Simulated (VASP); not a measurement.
A run of VASP 6.6.1 is set up as follows.

File INCAR:

```
SYSTEM = InGaAs2
  ALGO = Normal
  EDIFF = 1E-6
  EDIFFG = -0.01
  ENCUT = 600
  GGA = PS
  IBRION = 2
  ISIF = 3
  ISMEAR = 0
  KPAR = 4
  LASPH = .True.
  LCHARG = .False.
  LREAL = .False.
  LWAVE = .False.
  NELM = 80
  NSW = 90
  PREC = Accurate
  SIGMA = 0.03
```

KPOINTS

```
k-points
0
Gamma
  6 6 6
  0 0 0
```

Contents of POSCAR:

```
InGaAs2
1.0
   -5.8448500000      5.8448500000      0.0000000000
   -5.8448500000      0.0000000000      5.8448500000
    0.0000000000      5.8448500000      5.8448500000
In Ga As
4 4 8
Direct
    0.0000000000      0.0000000000      0.0000000000
    0.5000000000      0.0000000000      0.0000000000
    0.0000000000      0.5000000000      0.0000000000
    0.5000000000      0.0000000000      0.5000000000
    0.0000000000      0.0000000000      0.5000000000
    0.5000000000      0.5000000000      0.0000000000
    0.0000000000      0.5000000000      0.5000000000
    0.5000000000      0.5000000000      0.5000000000
    0.8750000000      0.8750000000      0.3750000000
    0.3750000000      0.8750000000      0.3750000000
    0.8750000000      0.3750000000      0.3750000000
    0.8750000000      0.8750000000      0.8750000000
    0.3750000000      0.3750000000      0.3750000000
    0.3750000000      0.8750000000      0.8750000000
    0.8750000000      0.3750000000      0.8750000000
    0.3750000000      0.3750000000      0.8750000000
```

Potentials or basis: VASP PAW PBE potentials, release 64 (In_d, Ga_d, As).

Command:

```bash
$ cat potpaw_PBE.64/In_d/POTCAR potpaw_PBE.64/Ga_d/POTCAR potpaw_PBE.64/As/POTCAR > POTCAR
$ mpirun -np 4 vasp_std > vasp.out
```

Task: Estimate the relaxed volume.

Result: 25.43 Å³/atom.

Task: What does it give for the space group after relaxing (to 0.05 Å)?

Result: Ima2 (No. 46).

Task: Predict the relaxed cell.

Result: a = 8.319 Å, b = 8.315 Å, c = 8.315 Å, α = 60.08°, β = 59.98°, γ = 59.98°.

Forces in eV/Å, atoms in the order of the input:
```
In   0.000  0.000 -0.010
In   0.000  0.000 -0.010
In  -0.003 -0.003 -0.001
In   0.003  0.003 -0.001
Ga  -0.003 -0.003  0.000
Ga   0.003  0.003  0.000
Ga   0.000  0.000 -0.005
Ga   0.000  0.000 -0.005
As   0.008  0.003  0.005
As   0.003  0.008  0.005
As   0.002  0.002  0.006
As   0.001  0.001  0.001
As  -0.002 -0.002  0.006
As  -0.001 -0.001  0.001
As  -0.008 -0.003  0.005
As  -0.003 -0.008  0.005
```

Caveat: the PAW data sets were made with another functional, which shifts forces and pressure a little.

Run time: the PBEsol cell relaxation behind this (16 atoms in its input) took 1.8 h on 4 MPI ranks of Intel Xeon Platinum 8488C (Sapphire Rapids). The host was shared with other jobs, which can slow a run.
